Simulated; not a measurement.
# Ba (bcc type): a single-point run

Aim: a sound single-point run of Ba (bcc type).

Method: DFT, PBEsol, all-electron PAW with datasets made for the crystal, scalar-relativistic.

## Step 1: The starting structure

Symmetry: Im-3m, No. 229, cubic system. Conventional cell: a = 9.217 Å, b = 9.217 Å, c = 9.217 Å, α = 90.00°, β = 90.00°, γ = 90.00°.

As a file:

```
Ba
1.0
    -4.60849    4.60849    4.60849
     4.60849   -4.60849    4.60849
     4.60849    4.60849   -4.60849
Ba
1
Direct
  0.00000 0.00000 0.00000
```

## Step 2: The run

input.yaml reads:

```yaml
crystal:
  lattice:
    - [-4.60849333, 4.60849333, 4.60849333]
    - [4.60849333, -4.60849333, 4.60849333]
    - [4.60849333, 4.60849333, -4.60849333]
  atoms:
    - { symbol: Ba, position: [0.0, 0.0, 0.0] }
kpoints:
  mp_grid: { grid: [11, 11, 11] }
scf:
  occupations: { method: fermi_dirac, width: 0.08 }
  max_iter: 80
hamiltonian:
  xc: pbesol
  pseudopotentials: { kind: all_electron, datasets: crystal }
output:
  forces: true
  stress: true
  eigenvalues: true
```

The run is started by

```sh
dft run input.yaml --threads 1 --pin off --max-ram 2048MiB --backend cpu --events-out ev --progress --plain --runs-dir out
```

**Question.** How will this run end, and is anything wrong with its input?

This run ends as converged, with warnings (crystal datasets made). Convergence says nothing about whether the input makes sense.

A unit slip: numbers in bohr are taken as ångström. The shortest distance in the input is 7.98 Å.

What to do: divide the lengths by 1.8897.

Cost: of two timed runs behind this, the shorter took 4.4 s of wall time and the longer 17 s, on one thread of Arm Neoverse V1. The hosts were shared, so the times are rough. The program was a development build.
